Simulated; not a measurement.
The calculation used DFT PBE, scalar-relativistic, plane waves, PAW. All cells share a 420 eV cutoff and Γ-centred k meshes spaced about 0.3 Å⁻¹ or finer (0.25 for metals, 2π included). Collinear spin where magnetic atoms keep a moment.

These are static total energies at zero pressure.

Compare these two cells of Si3IrRu, each relaxed at this level.

A. (no moments)

```xyz
10
Lattice="3.7399 0.0000 0.0000 -1.8699 3.2388 0.0000 0.0000 0.0000 12.5948" Properties=species:S:1:pos:R:3 pbc="T T T"
Si    1.8699    1.0796    5.5793
Si    1.8699    1.0796    0.6970
Si    0.0000    0.0000    3.1339
Si    0.0000    2.1592    6.9944
Si    0.0000    2.1592   11.8767
Si    0.0000    0.0000    9.4313
Ru    0.0000    2.1592    4.5571
Ru    1.8699    1.0796   10.8545
Ir    0.0000    2.1592    1.7762
Ir    1.8699    1.0796    8.0736
```

B. (ferromagnetic moments up to 0.2 μB)

```xyz
5
Lattice="-1.6071 1.6071 6.5582 1.6071 -1.6071 6.5582 1.6071 1.6071 -6.5582" Properties=species:S:1:pos:R:3 pbc="T T T"
Si    0.0000    0.0000   10.5461
Si    0.0000    0.0000    0.0127
Si    0.0000    0.0000    2.5689
Ru    0.0000    0.0000    8.0594
Ir    0.0000    0.0000    5.0456
```

Task: Which form is favoured at zero pressure, and by what margin per atom?

Result: A is lower, by 126 meV/atom. A has space group P6_3mc (No. 186), 15.3 Å³/atom and no gap on its mesh; B has space group I4mm (No. 107), 13.6 Å³/atom and no gap. Counting Si atoms around Ir and Ru (those within 1.25 times the shortest such distance or 1.15 times the sum of covalent radii, 1.27 where that leaves under three; a plus sign parts nearer from farther groups), A has Ru 7, Ir 7 and B has Ru 9, Ir 5+4. Their magnetic states differ too. The lower one is the more open, so pressure narrows the difference. In A, Si on its first site is surrounded by 3 Ru at 2.39 Å, 1 Ir at 2.49 Å and 3 Si at 2.58 Å; Ru is surrounded by 4 Si at 2.39–2.44 Å, 3 Si at 2.59 Å and 1 Ir at 2.78 Å; around Ir lie 7 Si at 2.41–2.55 Å and 1 Ru at 2.78 Å; 2 more sites not described. In B, Si on its first site is surrounded by 1 Ru at 2.49 Å, 4 Ir at 2.51 Å, 5 Si at 2.58–2.68 Å and 4 Si at 3.21 Å; Ru is surrounded by 5 Si at 2.49–2.51 Å, 4 Si at 2.72 Å, 1 Ir at 3.01 Å and 4 Ru at 3.21 Å; around Ir lie 5 Si at 2.48–2.51 Å, 4 Si at 2.74 Å, 1 Ru at 3.01 Å and 4 Ir at 3.21 Å; 2 more sites not described. Both come from trial cells of a structure search, whose lowest cell (P3m1, 14.5 Å³/atom) lies 41 meV/atom below the lower of the two.

These runs have no spin–orbit coupling, which can matter for Ir. Another magnetic order may lie lower. Trial moments fell under 0.15 μB along the way in P6_3mc; another start might hold them. With atoms moved at random, A came back. B had no clear such test and can be a saddle point. Some types were kept out of the candidates beforehand, so the set may lack a known form.

Wall-clock times, where recorded: PBE single point (10 atoms), 35 s; PBE cell relaxation (3 runs, 5 to 10 atoms), 77 s to 14 min each. They ran on one thread of AMD EPYC 7R43 (Zen 3). Launch command: `dft run input.yaml --threads 1 --pin off --max-ram 2560MiB --backend cpu --events-out ev --progress --plain --runs-dir out`. This isn't a like-for-like benchmark. The hosts were shared with other jobs. The program was a development build.
